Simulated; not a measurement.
The calculation used DFT PBE, scalar-relativistic, plane waves, PAW, and for the lanthanide a 4f-in-core norm-conserving potential. All cells share a 630 eV cutoff and Γ-centred k meshes spaced about 0.3 Å⁻¹ or finer (0.25 for metals, 2π included). No spin polarisation.

Relaxed structures of Dy3C, with energies over the first row. Coordination counts Dy atoms around C (those within 1.25 times the shortest such distance or 1.15 times the sum of covalent radii, 1.27 where that leaves under three).

```
#      form            sites  V (Å³/atom)  coordination  ΔE (meV/atom)
1    I4/mmm  Dy 4e, 2b; C 2a         24.0           C 6              0
2  P6_3/mcm      Dy 6g; C 2b         26.3           C 6             25
```

A further structure, relaxed alike:

```yaml
crystal:
  lattice:
    - [1.77137, -3.12119, 0.00000]
    - [1.77137, 3.12119, 0.00000]
    - [0.00000, 0.00000, 9.35320]
  atoms:
    - { symbol: Dy, position: [0.00000, 0.00000, 0.00000] }
    - { symbol: Dy, position: [0.00000, 0.50000, 0.65659] }
    - { symbol: Dy, position: [0.50000, 0.00000, 0.34341] }
    - { symbol: C, position: [0.50000, 0.50000, 0.50000] }
```

**Question.** Where does it fall in the ranking, and at what energy?

**Answer.** It is the highest, 182 meV/atom above row 1, with space group C222 (No. 21) and 25.9 Å³/atom. Counting Dy atoms around C, this cell has C 4 and row 1 has C 6. Dy on a site of symmetry 222 has 10 Dy at 3.54–3.68 Å; around Dy on a site of symmetry 2 lie 2 C at 2.32 Å, 2 C at 3.41 Å and 10 Dy at 3.42–3.68 Å; C has 4 Dy at 2.32 Å.

For metals, differences of a few meV/atom aren't resolved. In I4/mmm, C222 an odd number of valence electrons (the lanthanide is held trivalent, its 4f shell in the core) allows no gap without spin; another valence of the lanthanide, a larger cell or a magnetic state could open one. With atoms moved at random, row 1 came back. Row 2 and the further cell had no clear such test and can be saddle points.

The lanthanide is trivalent by construction, without f bands, f moments or other valences.

Wall time of the runs, where recorded: PBE cell relaxation (3 runs, 4 to 8 atoms), 5.1 to 8.7 min each on one thread; PBE phonon run, 15 min on 3 threads. They ran on Arm Neoverse V1. Launch command of the longest: `dft run input.yaml --threads 3 --pin off --max-ram 8448MiB --backend cpu --events-out ev --progress --plain --runs-dir out`. Each time covers all that its run computed. The hosts were shared with other jobs. The program was a development build.
